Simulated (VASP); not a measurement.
Input of a VASP 6.6.1 run:

File INCAR:

```
SYSTEM = ZrP
PREC = Accurate
ENCUT = 520
EDIFF = 1E-6
ISMEAR = 0
SIGMA = 0.1
LREAL = .False.
LASPH = .True.
NELM = 100
ALGO = Normal
ISIF = 2
LWAVE = .False.
LCHARG = .False.
LDIPOL = .True.
IDIPOL = 3
DIPOL = 0.5 0.5 0.500
GGA = PE
NBANDS = 16
```

The input KPOINTS:

```
Automatic mesh
0
Gamma
  4 4 1
  0 0 0
```

POSCAR

```
ZrP
1.0
    3.7418200000      0.0000000000      0.0000000000
    0.0000000000      5.2917330000      0.0000000000
    0.0000000000      0.0000000000     14.0000000000
Zr P
1 1
Direct
    0.0000000000      0.5000000000      0.5000000000
    0.0000000000      0.0000000000      0.5000000000
```

Potentials or basis: VASP PAW PBE potentials, release 64 (Zr_sv, P).

Launch:

```console
$ cat potpaw_PBE.64/Zr_sv/POTCAR potpaw_PBE.64/P/POTCAR > POTCAR
$ mpirun -np 1 vasp_std > vasp.out
```

(1) Predict the band gap on the k mesh.

Results:

(1) none (metal or under the smearing width).

Caveat: the k mesh is coarse (spacing up to 0.42 Å⁻¹), so the values aren't converged.

The PBE single point behind this (2 atoms in its input) took 45 s on one MPI rank of AMD EPYC 9R14 (Zen 4). The host was shared with other jobs, which can slow a run.
